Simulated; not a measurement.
Theory: DFT PBE, scalar-relativistic, plane waves, PAW. Settings: cutoff 420 eV, Γ-centred meshes spaced at most about 0.3 Å⁻¹, and about 0.25 Å⁻¹ or finer for metals (2π included), Gaussian smearing. No spin polarisation.

All energies are static (0 K, no zero-point motion).

Compare these two cells of GeAs4, each relaxed at this level.

A.

```
Ge As
1.0
    -4.12714    4.12714    1.74875
     4.12714   -4.12714    1.74875
     4.12714    4.12714   -1.74875
Ge As
1 4
Direct
  0.00000 0.00000 0.00000
  0.84857 0.71618 0.56475
  0.15143 0.28382 0.43525
  0.28382 0.84857 0.13239
  0.71618 0.15143 0.86761
```

B.

```
Ge As
1.0
     4.12556    0.00000    0.00000
    -2.06278    3.57284    0.00000
     0.00000    0.00000    8.54716
Ge As
1 4
Cartesian
  0.0000 0.0000 3.8248
  2.0628 1.1909 4.8445
  0.0000 0.0000 1.3656
  2.0628 1.1909 7.3001
  0.0000 2.3819 0.0568
```

Question: Which is lower in energy, and by how much?

Answer: A is lower, by 37 meV/atom. A has space group I4/m (No. 87), 23.8 Å³/atom and no gap on its mesh; B has space group P3m1 (No. 156), 25.2 Å³/atom and no gap. A holds As–As chains (shortest 2.45 Å); B holds As–As pairs (shortest 2.46 Å). The denser one is the lower, and pressure would at first widen the difference. Even the lower one lies +0.21 eV/atom against the reference forms of the elements (uncorrected), so neither is stable at this level. In A, Ge has 4 As at 2.66 Å; around As lie 2 As at 2.45 Å and 1 Ge at 2.66 Å. In B, Ge is surrounded by 4 As at 2.46–2.59 Å; As on its first site is surrounded by 1 As at 2.46 Å and 3 Ge at 2.59 Å; As on its second site is surrounded by 1 Ge at 2.46 Å and 3 As at 2.72 Å; 2 more sites not described. Both come from invented guesses. The lowest form computed isn't among them: it has space group C2 (No. 5), 26.3 Å³/atom and lies 54 meV/atom below the best shown.

Cells relaxed within their symmetry can be saddle points. Some candidate types were left out of the draw beforehand, so a known form may be missing.
